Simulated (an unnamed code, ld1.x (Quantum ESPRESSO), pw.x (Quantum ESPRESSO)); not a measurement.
**Equation-of-state test of one ultrasoft potential (Mg (Z = 12))**

ld1.x (Quantum ESPRESSO) 7.5 input, shortened:

```
&input
   title='Mg', zed=12., rel=1, dft='PW', iswitch=3,
   config='[Ne] 3s1.75 3p0'
 /
 &inputp
   pseudotype=3, tm=.true., lloc=-2, rcloc=2.15,
   nlcc=.false.
 /
4
3S  1  0   1.75   0.00  2.15  2.35  0.0
3S  1  0   0.00  -0.05  2.15  2.35  0.0
3P  2  1   0.00   0.00  1.95  3.68  0.0
3P  2  1   0.00   2.05  1.95  3.68  0.0
 &test
   configts(1)='3s1.75 3p0'
 /
```

Crystal test: fcc Mg in pw.x 7.5, no spin, 13³ k-points, Fermi–Dirac smearing 0.01 Ry, cutoffs 40/600 Ry. The reference is all-electron LAPW (unnamed code) with the same functional, mesh and smearing; V0 and B0 come from Birch–Murnaghan fits to the pressures at five volumes. Errors are pseudo minus all-electron; Δ is the rms difference of the E(V) curves that follow from these fits, minima aligned, over ±6 % about the mean V0. Mesh and smearing are coarse, so the numbers serve the comparison and aren't converged zero-temperature values; the lattice is a test structure that the element need not adopt.

All-electron: a0 = 4.436 Å (V0 = 21.83 Å³/atom), B0 = 38.5 GPa.

Q: How far does the potential miss the all-electron equation of state?

A: mean pressure error (GPa): +0.07; a0 (Å): 4.439; a0 error (%): +0.06; B0 error (%): -0.6; Δ (meV/atom): 0.3. The largest radius (3.68 bohr) exceeds half the bond length (2.97 bohr), so the spheres overlap, which is one possible source of error among others.

```json
{"V (Å³/atom)": "20.779", "P all-electron (GPa)": "2.10", "P pseudo (GPa)": "2.17"}
{"V (Å³/atom)": "21.326", "P all-electron (GPa)": "0.94", "P pseudo (GPa)": "1.01"}
{"V (Å³/atom)": "21.873", "P all-electron (GPa)": "-0.08", "P pseudo (GPa)": "-0.01"}
{"V (Å³/atom)": "22.420", "P all-electron (GPa)": "-0.97", "P pseudo (GPa)": "-0.91"}
{"V (Å³/atom)": "22.967", "P all-electron (GPa)": "-1.77", "P pseudo (GPa)": "-1.70"}
```

Q: At the middle volume, how do free energy and pressure move when the wave cutoff is lowered (ecutrho held at 600 Ry)?

A:

```tsv
cutoff (Ry)	shift of F (meV/atom)	shift of P (GPa)
18	+0.2	+0.00
24	+0.1	-0.00
32	+0.0	+0.00
```

The run at the middle volume (84 k-points, 5 iterations) took about 5.8 s on one core of a shared host (Intel(R) Xeon(R) Platinum 8488C, 96 threads, 744 GiB, load 74).
